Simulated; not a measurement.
**Cu-65 NMR of the central transition in Cu2O under strain**

Cell: an entry of the Crystallography Open Database (COD), relaxed with PBE at fixed cell and then changed (z stretched by 3 %, ions relaxed).

```yaml
crystal:
  lattice:
    - [4.26850, 0.00000, 0.00000]
    - [0.00000, 4.26850, 0.00000]
    - [0.00000, 0.00000, 4.39656]
  atoms:
    - { symbol: Cu, position: [0.25000, 0.25000, 0.25000] }
    - { symbol: Cu, position: [0.25000, 0.75000, 0.75000] }
    - { symbol: Cu, position: [0.75000, 0.75000, 0.25000] }
    - { symbol: Cu, position: [0.75000, 0.25000, 0.75000] }
    - { symbol: O, position: [0.00000, 0.00000, 0.00000] }
    - { symbol: O, position: [0.50000, 0.50000, 0.50000] }
```

Atoms are numbered from 1 in the order listed; like atoms form one site, named after its first atom.

Computed with an electronic-structure code: DFT, PBE, plane waves and PAW, scalar-relativistic, 420 eV cutoff, Γ-centred 7×7×7 k-points, Fermi–Dirac smearing 0.02 eV.

Cu-65 has I = 3/2 and Q = -204.0 mb (Pyykkö 2018); at 28.2 T its Larmor frequency is ν₀ = 341.3 MHz. Only the quadrupole interaction is simulated: positions count from each site's isotropic chemical shift, and shift anisotropy, dipolar and J coupling are left out.

**Question.** Simulate the second-order pattern (static powder, Gaussian broadening 10 kHz) of site Cu (2 O at 1.87 Å, angle 180°).

**Answer.** The calculation gives C_Q = 23.0 MHz and η = 0.03, so ν_Q = 11.5 MHz and the centre of gravity lies at -113 ppm (-38.7 kHz).

(offset (kHz), height): (-147.0, 0), (-140.9, 4), (-134.9, 34), (-128.9, 86), (-122.9, 100), (-116.9, 77), (-110.8, 59), (-104.8, 51), (-98.8, 46), (-92.8, 42), (-86.8, 40), (-80.7, 38), (-74.7, 36), (-68.7, 35), (-62.7, 34), (-56.7, 33), (-50.6, 32), (-44.6, 31), (-38.6, 31), (-32.6, 31), (-26.6, 30), (-20.5, 30), (-14.5, 30), (-8.5, 30), (-2.5, 29), (3.5, 25), (9.5, 24), (15.6, 25), (21.6, 26), (27.6, 27), (33.6, 29), (39.6, 31), (45.7, 34), (51.7, 39), (57.7, 47), (63.7, 64), (69.7, 77), (75.8, 40), (81.8, 5), (87.8, 0)

At Cu V_zz points along the line of its two bonds (within 1°).

Semilocal functionals underestimate gradients at Cu(I) with two or three neighbours, in Cu₂O by a fifth to nearly a half. With a gap of 0.4 eV on this mesh, the gradients can still move by some per cent as the k-mesh gets denser.

The relaxation (1 step) took 8.5 s of wall time (8.5 s of CPU time) and 0.48 GiB at its peak, on 1 thread of Intel Xeon 6975P-C (Granite Rapids) (x86_64; 16 cores open to the job, memory cap 3.0 GiB, no GPU), a shared host with a load of 0.5 a core.
